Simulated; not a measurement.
Computed with an electronic-structure code, DFT PBE, scalar-relativistic, plane waves, PAW. All cells share a 420 eV cutoff and Γ-centred k meshes spaced about 0.3 Å⁻¹ or finer (0.25 for metals, 2π included). No spin polarisation in the final relaxations.

All energies are static (0 K, no zero-point motion). All come from trial cells, and lower structures may exist.

Question: Order these relaxed structures of Mg3Zr2CuSi3 by energy, lowest first, with the energy over the lowest of them.
A.

```cif
data_structure
_symmetry_space_group_name_H-M 'P-62m'
_symmetry_Int_Tables_number 189
_cell_length_a 7.7039
_cell_length_b 7.7039
_cell_length_c 3.1338
_cell_angle_alpha 90.000
_cell_angle_beta 90.000
_cell_angle_gamma 120.000
_cell_volume 161.08
loop_
_atom_site_label
_atom_site_type_symbol
_atom_site_symmetry_multiplicity
_atom_site_Wyckoff_symbol
_atom_site_fract_x
_atom_site_fract_y
_atom_site_fract_z
_atom_site_occupancy
Mg1 Mg 3 f 0.25422 0.00000 0.00000 1
Zr1 Zr 2 c 0.66667 0.33333 0.00000 1
Si1 Si 3 g 0.62540 0.00000 0.50000 1
Cu1 Cu 1 b 0.00000 0.00000 0.50000 1
```

B.

```cif
data_structure
_symmetry_space_group_name_H-M 'P6_3/mcm'
_symmetry_Int_Tables_number 193
_cell_length_a 7.9537
_cell_length_b 7.9537
_cell_length_c 5.9525
_cell_angle_alpha 90.000
_cell_angle_beta 90.000
_cell_angle_gamma 120.000
_cell_volume 326.11
loop_
_atom_site_label
_atom_site_type_symbol
_atom_site_symmetry_multiplicity
_atom_site_Wyckoff_symbol
_atom_site_fract_x
_atom_site_fract_y
_atom_site_fract_z
_atom_site_occupancy
Mg1 Mg 6 g 0.72742 0.00000 0.75000 1
Zr1 Zr 4 d 0.66667 0.33333 0.50000 1
Si1 Si 6 g 0.00000 0.60540 0.25000 1
Cu1 Cu 2 b 0.00000 0.00000 0.50000 1
```

C.

```cif
data_structure
_symmetry_space_group_name_H-M 'P-6m2'
_symmetry_Int_Tables_number 187
_cell_length_a 6.1575
_cell_length_b 6.1575
_cell_length_c 5.1102
_cell_angle_alpha 90.000
_cell_angle_beta 90.000
_cell_angle_gamma 120.000
_cell_volume 167.79
loop_
_atom_site_label
_atom_site_type_symbol
_atom_site_symmetry_multiplicity
_atom_site_Wyckoff_symbol
_atom_site_fract_x
_atom_site_fract_y
_atom_site_fract_z
_atom_site_occupancy
Mg1 Mg 3 k 0.99893 0.49947 0.50000 1
Zr1 Zr 1 b 0.00000 0.00000 0.50000 1
Zr2 Zr 1 c 0.33333 0.66667 0.00000 1
Si1 Si 3 j 0.79602 0.20398 0.00000 1
Cu1 Cu 1 a 0.00000 0.00000 0.00000 1
```

Answer: B (0 meV/atom), A (144 meV/atom), C (340 meV/atom). Forms: B P6_3/mcm; A P-62m; C P-6m2. Counting Si atoms around Cu, Mg and Zr (those within 1.25 times the shortest such distance or 1.15 times the sum of covalent radii, 1.27 where that leaves under three; a plus sign parts nearer from farther groups; the shortest distance is added where it exceeds 1.18 times the sum of covalent radii): B has Mg 3+2, Zr 6, Cu 6 from 3.5 Å; A has Mg 6 from 3.0 Å, Zr 6, Cu 3 from 2.9 Å; C has Mg 4 from 3.0 Å, Zr 6, Cu 3. C holds Si–Si units of three or more atoms (shortest 2.39 Å) (bonds between like non-metal atoms; other contacts aren't counted).

Cells relaxed within their symmetry can be saddle points. Some types were kept out of the candidates beforehand, so the set may lack a known form.

Timing: 6 of the runs behind this (PBE cell relaxation; inputs of 9 to 18 atoms) took 40 s to 7.5 min of wall time each (median 98 s), on one thread of AMD EPYC 7R43 (Zen 3). Launch command: `dft run input.yaml --threads 1 --pin off --max-ram 2560MiB --backend cpu --events-out ev --progress --plain --runs-dir out`. The hosts were shared, so the times are rough. The program was a development build.
